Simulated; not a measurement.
All numbers below come from an electronic-structure code, DFT PBE, scalar-relativistic, plane waves, PAW. All cells share a 420 eV cutoff and Γ-centred k meshes spaced about 0.3 Å⁻¹ or finer (0.25 for metals, 2π included). No spin polarisation.

All energies are static (0 K, no zero-point motion).

Two forms of Na2PbSe were relaxed alike.

A. Space group P4/mmm (No. 123), tetragonal, a = 3.965 Å, c = 6.451 Å. Na has 1 Na at 2.71 Å, 4 Se at 3.11 Å and 4 Pb at 3.37 Å; Pb has 2 Se at 3.23 Å, 8 Na at 3.37 Å and 4 Pb at 3.96 Å; Se has 8 Na at 3.11 Å, 2 Pb at 3.23 Å and 4 Se at 3.96 Å.

B. Space group P6_3mc (No. 186), hexagonal, a = 4.596 Å, c = 13.161 Å. Na on its first site is surrounded by 3 Se at 3.00 Å, 3 Pb at 3.51 Å and 3 Na at 3.55 Å; Na on its second site has 3 Se at 2.82 Å, 3 Pb at 3.28 Å and 3 Na at 3.55 Å; around Pb lie 1 Se at 2.89 Å, 3 Na at 3.28 Å and 3 Na at 3.51 Å; around Se lie 3 Na at 2.82 Å, 1 Pb at 2.89 Å and 3 Na at 3.00 Å.

Question: Which form is favoured at zero pressure, and by what margin per atom?

Answer: A is lower, by 20 meV/atom. A has space group P4/mmm (No. 123), 25.4 Å³/atom and no gap on its mesh; B has space group P6_3mc (No. 186), 30.1 Å³/atom and no gap. Counting Na or Pb atoms around Se (for each partner element, those within 1.25 times its shortest distance or 1.15 times the sum of covalent radii, where it is the nearest in units of that sum or under 1.3), A has Se 10 and B has Se 7. The denser one is the lower, and pressure would at first widen the difference. Both come from trial cells of a structure search.

The k mesh leaves some 4 meV/atom of noise in the energy of each metallic cell. Spin–orbit coupling, which can matter for Pb, is left out. With atoms moved at random, A (by 10 meV/atom) fell into a lower structure. B had no clear such test and can be a saddle point.

Wall times, where recorded: PBE cell relaxation (2 runs, 4 to 8 atoms), 2.7 to 14 min each on one thread; PBE phonon run, 8.6 min on 3 threads. They ran on Arm Neoverse N1. Launch command of the longest: `dft run input.yaml --threads 1 --pin off --max-ram 2560MiB --backend cpu --events-out ev --progress --plain --runs-dir out`. This isn't a like-for-like benchmark. The hosts were shared with other jobs. The program was a development build.
